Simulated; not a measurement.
The elements of this relaxed trial crystal are hidden behind letters.

```
lattice vectors (Å)
  -1.6605    1.6605   10.9792
   1.6605   -1.6605   10.9792
   1.6605    1.6605  -10.9792
fractional positions
X 0.1570 0.1570 0.0000
X 0.8430 0.8430 0.0000
X 0.0000 0.0000 0.0000
X 0.5818 0.5818 0.0000
X 0.4182 0.4182 0.0000
Z 0.7124 0.7124 0.0000
Z 0.2876 0.2876 0.0000
```

Theory: DFT PBE, scalar-relativistic, plane waves, PAW. The final run on the 7-atom cell used 420 eV, a Γ-centred 14×14×14 mesh, 0.10 eV smearing and no spin polarisation.

```
Space group                                 : I4/mmm (No. 139)
Conventional cell                           : a = 3.321 Å, c = 21.958 Å
Volume per atom                             : 17.30 Å³
Density                                     : 10.02 g/cm³
Formation energy                            : +0.28 eV/atom
Gap on the 14×14×14 mesh of the 7-atom cell : 0 eV (a metal)
```

Energies are uncorrected and count from the elements' standard states at the same level.

**Question.** X is a p-block element of period 4 and Z is a d-block element of period 6. Which elements are they?

**Answer.** X = Ge, Z = W, so the formula is Ge5W2. Density times volume gives a mean mass of 10.02 × 17.30/1.6605 = 104.4 u per atom, and this set has 104.4 u. Ge on a site of symmetry 4mm is surrounded by 4 W at 2.64 Å, 1 W at 2.87 Å, 4 Ge at 2.87 Å and 5 Ge at 3.32–3.45 Å; Ge on a site of symmetry 4/mmm has 8 Ge at 2.96 Å and 6 Ge at 3.32–3.45 Å; W is surrounded by 4 Ge at 2.64 Å, 2 Ge at 2.87 Å, 4 W at 2.87 Å and 4 W at 3.32 Å; 1 more site not described. Other sets within the hints have nearly the same mass, so mass alone doesn't settle it; this one was computed.

Spin–orbit coupling, which can matter for W, is left out. Symmetry constrained the relaxation, so the result can be a saddle point.

Cost: of two of the runs behind this (PBE cell relaxation; inputs of 7 atoms), the shorter needed 2.4 min of wall time and the longer 8.4 min, on one thread of Arm Neoverse V2. Launch command: `dft run input.yaml --threads 1 --pin off --max-ram 2560MiB --backend cpu --events-out ev --progress --plain --runs-dir out`. The hosts were shared, and the program was a development build.
